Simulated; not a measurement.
Theory: DFT PBE, scalar-relativistic, plane waves, PAW. Settings: cutoff 420 eV, Γ-centred meshes spaced at most about 0.3 Å⁻¹, and about 0.25 Å⁻¹ or finer for metals (2π included), Gaussian smearing. No spin polarisation in the final relaxations.

These are static total energies at zero pressure. All come from trial cells, and lower structures may exist.

Question: Which of these relaxed structures of In2P is the lowest in energy?
A. Space group Fmmm (No. 69), orthorhombic, a = 6.027 Å, b = 7.167 Å, c = 8.053 Å. In has 2 P at 2.70 Å and 2 In at 3.01 Å; P has 4 In at 2.70 Å.
B. Space group I4_1/amd (No. 141), tetragonal, a = 8.659 Å, c = 4.176 Å. In is surrounded by 2 P at 2.67 Å, 4 In at 3.23 Å and 2 P at 3.39 Å; P has 4 In at 2.67 Å and 4 In at 3.39 Å.

Answer: B. It has space group I4_1/amd (No. 141); the next, A, with space group Fmmm (No. 69), lies 126 meV/atom higher. Counting P atoms around In (those within 1.25 times the shortest such distance or 1.15 times the sum of covalent radii), the lowest and the next both have In 2. Even the lowest lies +0.22 eV/atom against the elements.

In Fmmm an odd number of electrons in the primitive cell allows no gap without spin; a larger cell or a magnetic state could open one. A magnetic state wasn't ruled out in cells without spin, among them Fmmm. Cells relaxed within their symmetry can be saddle points. Some candidate types were left out of the draw beforehand, so a known form may be missing.

Time and hardware: of two of the runs behind this (PBE cell relaxation; inputs of 3 to 6 atoms), the shorter needed 2.9 min of wall time and the longer 3.7 min, on one thread of Arm Neoverse V1 or Intel Xeon Platinum 8488C (Sapphire Rapids). Launch command: `dft run input.yaml --threads 1 --pin off --max-ram 2560MiB --backend cpu --events-out ev --progress --plain --runs-dir out`. The hosts were shared with other jobs. The program was a development build.
